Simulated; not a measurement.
# LuH2 (fluorite): exact exchange against the cheap answer (a further series), part 3 of 3

How far do hybrid functionals move LuH2 (fluorite) from its cheap description, and at what price?

DFT at several levels, plane waves, PAW.

### Step 4. HSE06 form (fraction 0.3)

Contents of input.yaml:

```yaml
crystal:
  lattice:
    - [0.0, 2.5165015071, 2.5165015071]
    - [2.5165015071, 0.0, 2.5165015071]
    - [2.5165015071, 2.5165015071, 0.0]
  atoms:
    - { symbol: Lu, position: [0.0, 0.0, 0.0] }
    - { symbol: H, position: [0.25, 0.25, 0.25] }
    - { symbol: H, position: [0.75, 0.75, 0.75] }
basis:
  ecutwfc: 420
  ecutrho_ratio: 4
kpoints:
  mp_grid: { grid: [6, 6, 6] }
hamiltonian:
  xc: { preset: hse06, exx: { coeff: 0.3, omega: 0.20787 } }
scf:
  occupations: { method: gaussian, width: 0.05 }
  n_extra_bands: 10
output:
  forces: true
  stress: true
  eigenvalues: true
  populations: true
  hubbard: { sites: [{ species: Lu, l: f }] }
  dos: { projected: true, de: 0.02 }
```

Started as:

```
$ dft run input.yaml --threads 4 --pin off --max-ram 6144MiB --backend cpu --events-out ev --progress --plain --runs-dir out
```

What it wrote:

```text
Warning: output.stress: scf.convergence.dr2_threshold = 1e-7 eV (the SCF's general default) is looser than the 3e-10 eV advised for a printed stress (1e-10 eV for each atom of the cell: 3). What an SCF threshold leaves in a stress goes as its square root, and in the free energy as the threshold itself, and one threshold admits the most on a small cell: of the crystals measured, under no hybrid functional and no lock of the moments, on runs that ended without the residual-converged pass, on stresses that held no estimate of that error, the worst erred by over 100 MPa in a component at 1e-7 eV an atom and by under 5 at 1e-10. Set scf.convergence.dr2_threshold to 3e-10 eV or tighter. The threshold is an SCF's pass mark: one that does not reach it within its budget of iterations ends unconverged, or closes short of it on a stop that the run arms, and scf.convergence.dr2_threshold's page says what that costs each kind of run
Warning: output.stress: scf.exx.energy_threshold = 1e-6 eV is looser than the 3e-8 eV advised for a stress under a hybrid functional (1e-8 eV for each atom of the cell: 3). Every SCF of the exchange loop can meet its threshold on dr2 while the loop round them stops early: no threshold on dr2 bounds what that leaves in the stress. Set scf.exx.energy_threshold to 3e-8 eV or tighter. The threshold is the loop's pass mark: a loop that does not reach it within its budget of cycles ends unconverged, and scf.exx.energy_threshold's page has the law
Warning: RAYON_NUM_THREADS=4 ignored (pool sized by the plan → 4); use --threads N
Lu: projections on atomic orbitals take those of the free atom [Kr 4d10] 4f14 5s2 5p6 5d1 6s2, of charge +0.00 (hamiltonian.pseudopotentials.projection_atoms); the dataset's partial waves leave at most 5.1e-5 of an orbital's norm unspanned inside its sphere
scf.n_extra_bands = 10 over 14 filled bands (N_el = 27.0): the run solves 24 bands
Engine: dft, aarch64-unknown-linux-gnu
Pseudopotentials: kind: paw
Pseudopotential: Lu, paw, valence charge 25, recommended cutoff 420 eV (normal), Lu.paw
Pseudopotential: H, paw, valence charge 1, recommended cutoff 420 eV (normal), H.paw
Functional definition: unnamed
  parameter a_1 = 0.3
  parameter omega_1 = 0.20787/angstrom
  exchange = pbe_x + (-a_1)*pbe_x_sr(omega_1) + a_1*exact_x_sr(omega_1)
  correlation = pbe_c
Crystal: 3 atoms, lattice volume = 31.873 Å³
Basis set: ecut = 420 eV, 609 PW (Γ), exchange–correlation on 48×48×48 points (8 copies of the dense FFT grid, shifted against one another)
Bands: 24, of which v1, the nominal top of the filled ones, is band 14 counted from 1 (13 counted from 0)
Symmetry: 48 space group operations
Space group: Fm-3m (ITA 225), of the structure as read, at distance tolerance 3.2e-5 Å
k-points: 16 of 216
Non-local potential: Lu, projectors of the file, l = 0: 3, l = 1: 2, l = 2: 2, l = 3: 3
Non-local potential: H, projectors of the file, l = 0: 2, l = 1: 1
PAW form: soft (Blöchl's): semilocal exchange-correlation on the pseudo side does not see the compensation charge
PAW frozen core: Lu, regenerated for the run's functional, and the local potential with it (the file was generated under x = pbe(κ = 0.804, μ = 0.2195149727645171), c = pbe(β = 0.06672455060314922))
PAW one-centre angular grid: Lu, 590 points (default); XC on 96 Gauss nodes
PAW one-centre angular grid: H, 110 points (default); XC on 64 Gauss nodes
Initial density: superposition of atomic densities (neutral atoms: chi_scale 0, normalization atom), corrected by the library's trained network
Initial wavefunctions: pseudopotential atomic-orbital guess
Functional: x = pbe(κ = 0.804, μ = 0.2195149727645171), c = pbe(β = 0.06672455060314922), warm-up for x = pbe(κ = 0.804, μ = 0.2195149727645171) + 0.3 (exact − pbe) at short range (hse, ω = 0.20787 Å⁻¹), c = pbe(β = 0.06672455060314922)
SCF iter   1: F=—  HF=-14766.143170 eV  |F-HF|=—  |Δ(HF+E_count)|=         —  Δρ=2.39e-3  dr2=1.05e-3  ethr=1.77e-3  ⟨swp⟩=9.9  Hψ=1731  notcnv=0
preconditioner: auto → none  [insulator: Δε(μ)=0.475 eV  Ē_g=19.478 eV  σ=0.050 eV  W_gap=0.88  n_scr=14 (ndim 8)  ℏωp=32.9 eV  f_vac=0.000  D(μ)=1.29/eV (n_scr^D=14)]
SCF iter   2: F=—  HF=-14766.143046 eV  |F-HF|=—  |Δ(HF+E_count)|=   1.24e-4  Δρ=1.69e-3  dr2=7.51e-4  ethr=3.87e-6  ⟨swp⟩=4.2  Hψ=1154  notcnv=0  defer=3
iter 3 solved again at ethr=5.50e-8 eV; its pass at ethr=2.78e-6 eV (dr2=1.48e-5 eV) is discarded
SCF iter   3: F=—  HF=-14766.142185 eV  |F-HF|=—  |Δ(HF+E_count)|=   8.61e-4  Δρ=3.42e-4  dr2=1.49e-5  ethr=5.50e-8  ⟨swp⟩=2.0  Hψ=1560  notcnv=0
SCF iter   4: F=—  HF=-14766.142242 eV  |F-HF|=—  |Δ(HF+E_count)|=   5.75e-5  Δρ=4.03e-5  dr2=1.94e-7  ethr=5.50e-8  ⟨swp⟩=3.0  Hψ=651  notcnv=0
SCF iter   5: F=—  HF=-14766.142243 eV  |F-HF|=—  |Δ(HF+E_count)|=   9.26e-7  Δρ=5.40e-6  dr2=4.42e-9  ethr=7.19e-10  ⟨swp⟩=4.0  Hψ=917  notcnv=0
SCF iter   6: F=-14766.142243 eV  HF=-14766.142243 eV  |F-HF|=6.55e-11  |Δ(HF+E_count)|=   2.86e-9  Δρ=9.45e-7  dr2=2.03e-10  ethr=1.64e-11  ⟨swp⟩=4.0  Hψ=909  notcnv=0
SCF 1 converged in 6 iterations: F = -14766.142243 eV  dr2 = 2.03e-10
Initial density: handed on by an earlier stage of this run
Initial wavefunctions: those handed on with the density
Functional: x = pbe(κ = 0.804, μ = 0.2195149727645171) + 0.3 (exact − pbe) at short range (hse, ω = 0.20787 Å⁻¹), c = pbe(β = 0.06672455060314922)
Exchange kernel: α = 0.3000, screened, ω = 0.2079 Å⁻¹, Wigner–Seitz truncation, v(0) = 1045.5387 eV·Å³, q-mesh 6×6×6, nearest image of the exchange supercell L = 21.35 Å, pair-density grid 15×15×15, without the augmentation charges, whose exchange is taken in its separable form by FFT convolution over the k-point mesh (sized by the pseudopotential files, 20×20×20 at the most), smooth part of the exact exchange by density-matrix convolution
Frozen-core exchange: fock
iter 1 solved again at ethr=6.41e-5 eV; its pass at ethr=1.00e-1 eV (dr2=1.73e-2 eV) is discarded
SCF iter   1: F=—  HF=-14766.280493 eV  |F-HF|=—  |Δ(HF+E_count)|=         —  Δρ=1.56e-2  dr2=4.56e-2  ethr=6.41e-5  ⟨swp⟩=4.8  Hψ=1953  notcnv=0
eigensolver tolerance schedule calibrated: the retry pair's looser diagonalisation under-reported the residual by θ = 0.58 (0.18/decade); ethr = c·dr2/N_el runs at the constant in force after the calibration composes with the one it found (an armed cap, an earlier calibration), c = 3.0e-2
preconditioner: auto → none  [insulator: Δε(μ)=0.615 eV  Ē_g=23.705 eV  σ=0.050 eV  W_gap=0.88  n_scr=14 (ndim 8)  ℏωp=32.9 eV  f_vac=0.000  D(μ)=1.29/eV (n_scr^D=14)]
SCF iter   2: F=—  HF=-14766.202633 eV  |F-HF|=—  |Δ(HF+E_count)|=   7.79e-2  Δρ=1.05e-2  dr2=3.19e-2  ethr=4.62e-5  ⟨swp⟩=4.0  Hψ=1284  notcnv=0
[... 1 line left out ...]
SCF iter   4: F=—  HF=-14766.183227 eV  |F-HF|=—  |Δ(HF+E_count)|=   1.47e-2  Δρ=1.13e-3  dr2=2.64e-4  ethr=4.53e-7  ⟨swp⟩=5.0  Hψ=1060  notcnv=0
SCF iter   5: F=—  HF=-14766.182662 eV  |F-HF|=—  |Δ(HF+E_count)|=   5.66e-4  Δρ=1.64e-4  dr2=1.68e-5  ethr=2.63e-7  ⟨swp⟩=4.0  Hψ=934  notcnv=0
SCF iter   6: F=-14766.182767 eV  HF=-14766.182774 eV  |F-HF|=6.42e-6  |Δ(HF+E_count)|=   1.12e-4  Δρ=1.07e-4  dr2=2.97e-6  ethr=3.79e-9  ⟨swp⟩=5.1  Hψ=1247  notcnv=0
SCF 2 stopped early in 6 iterations: F = -14766.182767 eV  dr2 = 2.97e-6
hybrid outer 1: dexx = +1.491e-2 eV, tail = 7.70e-4 eV
Exchange kernel: α = 0.3000, screened, ω = 0.2079 Å⁻¹, Wigner–Seitz truncation, v(0) = 1045.5387 eV·Å³, q-mesh 6×6×6, nearest image of the exchange supercell L = 21.35 Å, pair-density grid 15×15×15, without the augmentation charges, whose exchange is taken in its separable form by FFT convolution over the k-point mesh (sized by the pseudopotential files, 20×20×20 at the most), smooth part of the exact exchange by density-matrix convolution
Frozen-core exchange: fock
SCF iter   1: F=—  HF=-14766.181703 eV  |F-HF|=—  |Δ(HF+E_count)|=         —  Δρ=6.35e-5  dr2=1.42e-6  ethr=1.43e-5  ⟨swp⟩=2.4  Hψ=774  notcnv=0
preconditioner: auto → none  [insulator: Δε(μ)=0.619 eV  Ē_g=23.094 eV  σ=0.050 eV  W_gap=0.88  n_scr=14 (ndim 8)  ℏωp=32.9 eV  f_vac=0.000  D(μ)=1.29/eV (n_scr^D=14)]
SCF iter   2: F=—  HF=-14766.181711 eV  |F-HF|=—  |Δ(HF+E_count)|=   7.99e-6  Δρ=5.25e-5  dr2=3.75e-7  ethr=3.86e-9  ⟨swp⟩=4.9  Hψ=1202  notcnv=0
SCF iter   3: F=—  HF=-14766.181711 eV  |F-HF|=—  |Δ(HF+E_count)|=   7.69e-8  Δρ=2.39e-5  dr2=1.09e-7  ethr=1.25e-9  ⟨swp⟩=2.0  Hψ=605  notcnv=0
SCF iter   4: F=—  HF=-14766.181711 eV  |F-HF|=—  |Δ(HF+E_count)|=   1.46e-8  Δρ=2.21e-6  dr2=3.35e-8  ethr=2.64e-10  ⟨swp⟩=3.0  Hψ=675  notcnv=0
SCF iter   5: F=-14766.181711 eV  HF=-14766.181711 eV  |F-HF|=1.07e-9  |Δ(HF+E_count)|=   2.48e-7  Δρ=2.50e-6  dr2=1.52e-9  ethr=1.38e-12  ⟨swp⟩=5.2  Hψ=1277  notcnv=0
SCF 3 converged in 5 iterations: F = -14766.181711 eV  dr2 = 1.52e-9
  Residual-converged pass: ⟨swp⟩=1.8  Hψ=417  notcnv=0  max |occ|·‖R‖ = 2.3e-6 eV (tolerance 2.4e-6 eV)  dr2=1.52e-9  dr2_onsite=3.05e-9  max |Δocc| = 1.4e-32
hybrid outer 2: dexx = +2.901e-6 eV, tail = 1.43e-7 eV, Δε = 9.85e-3 eV (about 3.76e-4 eV left of the loop's levels)
Exchange kernel: α = 0.3000, screened, ω = 0.2079 Å⁻¹, Wigner–Seitz truncation, v(0) = 1045.5387 eV·Å³, q-mesh 6×6×6, nearest image of the exchange supercell L = 21.35 Å, pair-density grid 15×15×15, without the augmentation charges, whose exchange is taken in its separable form by FFT convolution over the k-point mesh (sized by the pseudopotential files, 20×20×20 at the most), smooth part of the exact exchange by density-matrix convolution
Frozen-core exchange: fock
SCF iter   1: F=—  HF=-14766.181711 eV  |F-HF|=—  |Δ(HF+E_count)|=         —  Δρ=2.39e-6  dr2=5.69e-10  ethr=2.64e-9  ⟨swp⟩=4.3  Hψ=838  notcnv=0
preconditioner: auto → none  [insulator: Δε(μ)=0.619 eV  Ē_g=23.093 eV  σ=0.050 eV  W_gap=0.88  n_scr=14 (ndim 8)  ℏωp=32.9 eV  f_vac=0.000  D(μ)=1.29/eV (n_scr^D=14)]
SCF iter   2: F=-14766.181711 eV  HF=-14766.181711 eV  |F-HF|=5.46e-12  |Δ(HF+E_count)|=  8.35e-10  Δρ=7.42e-7  dr2=9.36e-11  ethr=1.82e-12  ⟨swp⟩=4.3  Hψ=1006  notcnv=0
SCF 4 converged in 2 iterations: F = -14766.181711 eV  dr2 = 9.36e-11
  Residual-converged pass: ⟨swp⟩=1.9  Hψ=446  notcnv=0  max |occ|·‖R‖ = 2.4e-6 eV (tolerance 2.4e-6 eV)  dr2=9.35e-11  dr2_onsite=1.54e-10  max |Δocc| = 1.7e-30
hybrid outer 3: dexx = +8.393e-10 eV, tail = 6.26e-10 eV, Δε = 1.59e-4 eV (about 2.42e-5 eV left of the loop's levels), ΔF = 1.81e-19 eV/Å (tail 1.77e-19)
hybrid SCF converged: 3 outer / 13 inner (+6 warm-up), last move |dexx| = 8.39e-10 eV, tail = 6.26e-10 eV
Stability not checked: this state was not tested for a lower state beside it, because the functional holds exact exchange (a hybrid, or Hartree-Fock), whose exchange loop this test does not read (fock_operator; see scf.lower_state_search)
Free energy (F): -14766.181711 eV
Frozen-core exchange: fock
Harris-Foulkes:  -14766.181711 eV  (|F-HF|=5.46e-12)
Internal energy: -14766.180093 eV  (E = F + TS)
E sigma→0 (E₀):  -14766.180902 eV
Entropy (-TS):   -0.001617 eV (-0.539 meV/atom)
Fermi energy:    13.701160 eV
--- Per-component energies (eV) ---
  E_band       = -80.735795
  E_kinetic    = 443.905530
  E_local      = -6799.609866  (includes V_loc(G=0)·N_el)
  E_nonlocal   = 564.205985
  E_hartree    = 2852.975341
  E_xc         = -179.380997
  E_vxc        = -211.999068  (∫ρ·V_xc dr)
  E_exx        = -132.220763  (= α·E_x^exact, valence–valence)
  E_paw        = -7287.886269  (= ΣΔE_a)
  E_vpaw       = 481.255008  (= ΣTr[D̂ρ^β])
  E_aug_tail   = -0.002335  (compensation charges beyond the density's cutoff)
  E_ewald      = -4230.170966
  E_core_change = 2.004247  (= ΣΔE_core)
  E_smearing   = -0.001617  (= −TS)
  E_closure    = -0.000000  (closes the sum)
  Σ components = -14766.181711   (vs F -14766.181711, Δ=0.00e0)
--- Forces (eV/Å), atoms counted from 1 ---
  atom   1  Lu     0.00000000    -0.00000000    -0.00000000
  atom   2  H     -0.00000000     0.00000000     0.00000000
  atom   3  H     -0.00000000    -0.00000000    -0.00000000
  max |Σ_I F_I| component: 7.23e-20 eV/Å
--- Stress (GPa, compression-positive) ---
       -0.465413      -0.000000      -0.000000
        0.000000      -0.465413       0.000000
        0.000000      -0.000000      -0.465413
  P = ⅓ Tr σ = -0.4654 GPa (-4.654 kbar)
--- Band table (eV; the first three rows and the last of 16) ---
  k-point 0: bands = ["-46.6785", "-15.6102", "-15.6102", "-15.6102", "2.3519", "4.6129", "4.8162", "4.8162", "4.8162", "4.8856", "4.8856", "4.8856", "11.9576", "15.3676", "15.3676", "15.3676", "18.5024", "18.5024", "24.0815", "26.4217", "26.4217", "26.4217", "34.8833", "34.8833"]
  k-point 1: bands = ["-46.6715", "-15.7491", "-15.6246", "-15.6246", "3.0450", "4.6356", "4.8188", "4.8253", "4.8253", "4.8696", "4.8696", "4.8862", "10.1942", "15.6793", "15.6793", "17.7279", "18.1417", "18.1417", "22.2827", "27.1881", "27.9540", "27.9540", "31.7915", "31.9769"]
  k-point 2: bands = ["-46.6573", "-16.0163", "-15.6533", "-15.6533", "4.5182", "4.6906", "4.8294", "4.8294", "4.8545", "4.8545", "4.8875", "4.9005", "8.5061", "15.6448", "15.6448", "18.8570", "18.8570", "18.8708", "22.9106", "23.5027", "27.7344", "27.7344", "31.4730", "31.4730"]
  k-point 15: bands = ["-46.6411", "-16.0396", "-15.8605", "-15.7776", "4.7805", "4.8235", "4.8259", "4.8285", "4.8316", "4.8376", "4.8493", "7.1414", "7.6789", "11.5557", "16.4490", "20.4652", "20.6239", "20.6733", "20.9729", "24.7218", "26.0265", "28.2777", "29.7622", "33.7923"]
--- Löwdin populations: 3 sites ---
  site symbol       q [e]
     0     Lu     24.5887
     1      H      1.1891
     2      H      1.1891
  spilling = 0.001226 (of n_electrons = 27.000000)
--- Occupation matrices: 1 shell (Löwdin-built; ε = 2.00e-2, provisional) ---
  Lu0 f_4F: site group Oh (m-3m)
  Lu0 f_4F -      Tr n = 6.9978  λ = 1.000 1.000 1.000 1.000 1.000 1.000 1.000  [7× z3 0.14 (T1u 0.43) T1u(0.43)]
  Tr n, λ and their labels are of the run-group-symmetrised matrices; stabiliser: 96 of 96 elements of G0×{1,Θ} (closed), max defect 5.8e-15 at τ = 4.2e-3
```

Run time: 19 s. Hardware: 4 threads of Arm Neoverse N1, shared host; peak memory 1 GiB.

Result: volume 10.624 Å³/atom, pressure -0.47 GPa, metallic.

The density of states, summed over windows 1 eV wide (Fermi level at zero):

| from | to | total | Lu 5d | H 1s | Lu 6s |
| --- | --- | --- | --- | --- | --- |
| -7 | -6 | 1.09 | 0.40 | 0.61 | 0.02 |
| -6 | -5 | 1.13 | 0.37 | 0.69 | 0.01 |
| -5 | -4 | 0.19 | 0.07 | 0.11 | 0.00 |
| -4 | -3 | 0.07 | 0.02 | 0.04 | 0.00 |
| -3 | -2 | 0.09 | 0.07 | 0.01 | 0.00 |
| -2 | -1 | 0.50 | 0.46 | 0.01 | 0.01 |
| -1 | 0 | 0.52 | 0.49 | 0.01 | 0.01 |
| 0 | 1 | 0.48 | 0.44 | 0.01 | 0.01 |
| 1 | 2 | 0.41 | 0.39 | 0.00 | 0.01 |
| 2 | 3 | 1.42 | 1.28 | 0.02 | 0.07 |
| 3 | 4 | 0.87 | 0.73 | 0.04 | 0.04 |
| 4 | 5 | 1.24 | 0.87 | 0.05 | 0.17 |
| 5 | 6 | 1.12 | 0.74 | 0.07 | 0.15 |

Below -7 eV the file holds 15.4 more states, down to its end at -10 eV.

The projection uses the shells of the potentials' files: it has no valence p orbitals on Lu, so such weight is missing from the shares.

### Step 5. The sweep

What follows sums up all 3 parts.

| level | exact exchange | gap on the mesh (eV) | change of gap (eV) | pressure (GPa) | wall time | CPU time |
| --- | --- | --- | --- | --- | --- | --- |
| PBE (earlier series) | 0.00 | metal | 0 | -0.7 | 0.77 s | 1.9 s |
| r²SCAN0 form (fraction 0.15) | 0.15 | metal | 0 | -1.7 | 22 s | 74 s |
| HSE06 form (fraction 0.15) | 0.15 | metal | 0 | -0.5 | 17 s | 57 s |
| HSE06 form (fraction 0.3) | 0.30 | metal | 0 | -0.5 | 19 s | 62 s |

Changes count from PBE. Times are on 4 threads of Arm Neoverse N1, shared host; the hybrid runs also made densities of states.

Every hybrid shown leaves the cell metallic on this mesh. The pressure spans -1.7 to -0.5 GPa, negative where a level wants a smaller cell on this coarse mesh, whose own error is in all of them. «metal» means no gap on the mesh; bands that overlap can still move apart without opening one. The median run with exact exchange took 32 times the CPU time of the cheap one. The cutoffs differ: 500 eV for r²SCAN0 form (fraction 0.15), 420 eV otherwise. Gaps are over this coarse mesh alone, and total energies of different levels can't be compared. The program warned that the SCF threshold is loose for the stress of this hybrid run. For a metal under a hybrid functional this mesh is coarse. Spin–orbit coupling is left out, though the cell holds Lu; it splits the 4f levels.
